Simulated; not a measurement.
Method: DFT PBE, scalar-relativistic, plane waves, PAW. Cutoff 420 eV, Γ-centred meshes of about 0.25 Å⁻¹ or finer for metals and 0.3 Å⁻¹ for insulators (2π included), Gaussian smearing. No spin polarisation.

All energies are static (0 K, no zero-point motion).

Two forms of BeCd₃Te₄ were relaxed alike.

A. Space group Pmm2 (No. 25), orthorhombic, a = 4.472 Å, b = 9.005 Å, c = 6.428 Å. Be has 4 Te at 2.46–2.58 Å; around Cd on a site of symmetry m lie 4 Te at 2.84–2.85 Å; Cd on a site of symmetry mm2 has 4 Te at 2.83–2.89 Å; around Te on a site of symmetry m lie 1 Be at 2.46 Å and 3 Cd at 2.85–2.89 Å; Te on a site of symmetry mm2 has 4 Cd at 2.83–2.84 Å; 1 more site not described.

B. Space group P-4m2 (No. 115), tetragonal, a = 4.465 Å, c = 13.038 Å. Be is surrounded by 4 Te at 2.56 Å; Cd on a site of symmetry 2mm is surrounded by 4 Te at 2.84–2.85 Å; Cd on a site of symmetry -4m2 is surrounded by 4 Te at 2.84 Å; Te on its first site is surrounded by 2 Be at 2.56 Å and 2 Cd at 2.85 Å; Te on its second site is surrounded by 4 Cd at 2.84 Å.

Question: Which would you expect to be lower, and how large is the difference?

Answer: A is lower, by 16 meV/atom. A has Be and Cd ordered on zinc blende sites, space group Pmm2 (No. 25), 32.4 Å³/atom and a gap of 0.96 eV on its mesh; B has Be and Cd ordered on zinc blende sites, space group P-4m2 (No. 115), 32.5 Å³/atom and a gap of 0.94 eV. Both come from trial cells of a structure search, whose lowest cell (Pmn2_1, 32.2 Å³/atom) lies 17 meV/atom below the lower of the two.

These runs have no spin–orbit coupling, which can matter for Te. Kohn–Sham gaps at this level usually fall short of measured ones. The missing spin–orbit coupling can work the other way here. Cells relaxed within their symmetry can be saddle points. Some candidate types were left out of the draw beforehand, so a known form may be missing.

The preference for Pmm2 most likely reflects how each ordering handles the size mismatch between Be and Cd. Be–Te bonds are naturally much shorter than Cd–Te bonds, yet both must fit one tetrahedral framework. In the tetragonal form every Be–Te bond is 2.56 Å, because each Te next to Be bridges two Be atoms; it can shift towards both at once, but only along the bisector between them, which shortens each bond less effectively than a shift straight along it. In Pmm2 some Te atoms have a single Be neighbour and can shift towards it, which shortens those contacts to 2.46 Å, while the Cd–Te lengths barely change.

The gaps are nearly equal, as expected if both orderings keep a Te 5p valence edge and a conduction edge with strong Cd 5s character; they give no basis for telling the forms apart.

Pmm2 is favoured only within this pair, since the search found a lower Pmn2_1 cell, which perhaps spreads Be more evenly among the Te atoms. Nothing here shows that any of these orderings resists separation into BeTe and CdTe, which the same mismatch would encourage.

Time and hardware: 3 of the runs behind this (PBE cell relaxation; inputs of 8 to 16 atoms) needed 2.4 to 5.5 min of wall time each, on 1 to 4 threads of Intel Xeon Platinum 8259CL (Skylake/Cascade Lake). Launch command of the longest: `dft run input.yaml --threads 1 --pin off --max-ram 2560MiB --backend cpu --events-out ev --progress --plain --runs-dir out`. The hosts were shared, so the times are rough. The program was a development build.
